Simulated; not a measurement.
Computed with DFT PBE, scalar-relativistic, plane waves, PAW. Each cell gets a short relaxation within its symmetry: 420 eV, a coarse mesh through Γ, smearing of 0.2 eV, at most 16 steps to 0.08 eV/Å and 0.8 GPa. No spin polarisation. Energies are free energies per atom, good to about 0.1 eV/atom between metallic cells, end volumes are rough, and groups of ends are read at 0.1 Å.

Two trial cells of La₄LuF₃, not yet relaxed:

A.

```
La Lu F
1.0
     6.25694    0.00000    0.00000
    -3.12847    5.41867    0.00000
     0.00000    0.00000    6.56138
La Lu F
4 1 3
Direct
  0.33333 0.66667 0.77456
  0.33333 0.66667 0.22544
  0.66667 0.33333 0.22544
  0.66667 0.33333 0.77456
  0.00000 0.00000 0.00000
  0.33333 0.66667 0.50000
  0.66667 0.33333 0.50000
  0.00000 0.00000 0.50000
```

B.

```
La Lu F
1.0
    -3.65256    3.65256    3.65256
     3.65256   -3.65256    3.65256
     3.65256    3.65256   -3.65256
La Lu F
4 1 3
Direct
  0.47851 0.47851 0.47851
  0.00000 0.00000 0.52149
  0.00000 0.52149 0.00000
  0.52149 0.00000 0.00000
  0.00000 0.00000 0.00000
  0.00000 0.50000 0.50000
  0.50000 0.00000 0.50000
  0.50000 0.50000 0.00000
```

Question: Compare their energies before and after the relaxation.

Answer: As given, B is lower by 0.96 eV/atom. Relaxed, A is lower by 0.24 eV/atom, so the order turns round. A goes from P6/mmm at 27.8 Å³/atom to P6/mmm at 29.0 Å³/atom and gains 1.21 eV/atom. B goes from I-43m at 24.4 Å³/atom to I-43m at 24.5 Å³/atom and gains 0.01 eV/atom. The closest pair in A goes from La–F at 1.80 Å to La–F at 2.26 Å. The closest pair in B goes from La–Lu at 3.03 Å to La–Lu at 2.87 Å. At the end: counting F atoms around La and Lu (those within 1.25 times the shortest such distance or 1.15 times the sum of covalent radii; the shortest distance is added where it is long for a bond), A has La 1, Lu 2 from 3.7 Å and B has La 6, Lu 6 from 3.7 Å. The lowest end among all the guesses of this search lies 0.44 eV/atom under the better of the two.

Cost: of two of the runs behind this (PBE cell relaxation; inputs of 8 atoms), the shorter needed 70 s of wall time and the longer 2.9 min, on one thread of Intel Xeon at 2.5 GHz (Skylake/Cascade Lake). Launch command: `dft run input.yaml --threads 1 --pin off --max-ram 2560MiB --backend cpu --events-out ev --progress --plain --runs-dir out`. The hosts were shared, so the times are rough. The program was a development build.
